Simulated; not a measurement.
All numbers below come from DFT PBE, scalar-relativistic, plane waves, PAW. All cells share a 420 eV cutoff and Γ-centred k meshes spaced at most about 0.3 Å⁻¹ (about 0.25 or finer for metals, 2π included). No spin polarisation.

All energies are static (0 K, no zero-point motion).

Task: Which of these relaxed structures of Sc₂TiN₃ is the lowest in energy?
A.

```xyz
12
Lattice="2.6980 -4.6722 0.0000 2.6980 4.6722 0.0000 -1.7974 0.0000 5.1016" Properties=species:S:1:pos:R:3 pbc="T T T"
Sc   -0.8987    0.0000    2.5508
Sc    1.7993    1.5560    2.5508
Sc    1.7993   -1.5560    2.5508
Sc    2.6980    0.0000    0.0000
Ti    2.6980   -3.1179    0.0000
Ti    2.6980    3.1179    0.0000
N    -0.0215   -1.5935    3.8771
N     3.6200   -1.5935    1.2245
N     3.6200    1.5935    1.2245
N    -0.0215    1.5935    3.8771
N     2.7418    0.0000    3.8811
N     0.8567    0.0000    1.2206
```

B.

```xyz
6
Lattice="-1.5641 1.5641 6.5999 1.5641 -1.5641 6.5999 1.5641 1.5641 -6.5999" Properties=species:S:1:pos:R:3 pbc="T T T"
Sc    0.0000    0.0000    8.7732
Sc    0.0000    0.0000    4.4266
Ti    0.0000    0.0000    0.0000
N     0.0000    0.0000    6.5999
N     0.0000    0.0000   11.0725
N     0.0000    0.0000    2.1273
```

Result: A. The other, B, lies 17 meV/atom higher. Forms: A C2/m; B I4/mmm. Counting N atoms around Sc and Ti (those within 1.25 times the shortest such distance or 1.15 times the sum of covalent radii, 1.27 where that leaves under three): A has Sc 6, Ti 6; B has Sc 6, Ti 6. Both come from invented guesses.

For metals, differences of a few meV/atom aren't resolved. A magnetic state wasn't ruled out in cells without spin, among them I4/mmm. Cells relaxed within their symmetry can be saddle points. Some structure types and database cells were kept out of the candidates from the start, so a known form may be missing.
